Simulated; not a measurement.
Level of theory: DFT PBE, scalar-relativistic, plane waves, PAW. All cells share a 420 eV cutoff and Γ-centred k meshes spaced about 0.3 Å⁻¹ or finer (0.25 for metals, 2π included). Collinear spin where magnetic atoms keep a moment.

Temperature and zero-point effects are left out.

Two relaxed structures of AlO₆:

A. (ferromagnetic moments up to 0.6 μB) Space group P4/mmm (No. 123), tetragonal, a = 3.641 Å, c = 8.856 Å. Al has 8 O at 1.96 Å; O on a site of symmetry 4mm is surrounded by 1 O at 1.22 Å; O on a site of symmetry 2mm has 1 O at 1.47 Å and 2 Al at 1.96 Å.

B. (ferromagnetic moments up to 0.6 μB) Space group P-3m1 (No. 164), trigonal, a = 2.979 Å, c = 13.668 Å. Al is surrounded by 6 O at 1.94 Å; around O on its first site lies 1 O at 1.21 Å; O on its second site has 1 O at 1.21 Å; O on its third site is surrounded by 3 Al at 1.94 Å.

Task: Which would you expect to be lower, and how large is the difference?

Result: B is lower, by 281 meV/atom. A has space group P4/mmm (No. 123), 16.8 Å³/atom and no gap on its mesh; B has space group P-3m1 (No. 164), 15.0 Å³/atom and no gap. Counting O atoms around Al (those within 1.25 times the shortest such distance or 1.15 times the sum of covalent radii), A has Al 8 and B has Al 6. A and B both hold O–O pairs. Both come from trial cells of a structure search.

No dispersion correction is applied, so the spacing and binding between layers, chains or molecules are poorly described (P4/mmm, P-3m1), and this can change margins and order among such cells. Another magnetic order may lie lower. B has imaginary phonons (to 70i cm⁻¹ on its k mesh, which matters in a metal), so it may be a saddle point. Other cells relaxed within their symmetry can be saddle points.

Wall time of the runs, where recorded: PBE cell relaxation (2 runs, 7 atoms), 64 s to 7 min each on one thread; PBE phonon run, 16 min on 3 threads. They ran on Intel Xeon Platinum 8488C (Sapphire Rapids). Launch command of the longest: `dft run input.yaml --threads 3 --pin off --max-ram 7680MiB --backend cpu --events-out ev --progress --plain --runs-dir out`. The times give a sense of scale, and aren't a controlled comparison. The hosts were shared, and the program was a development build.
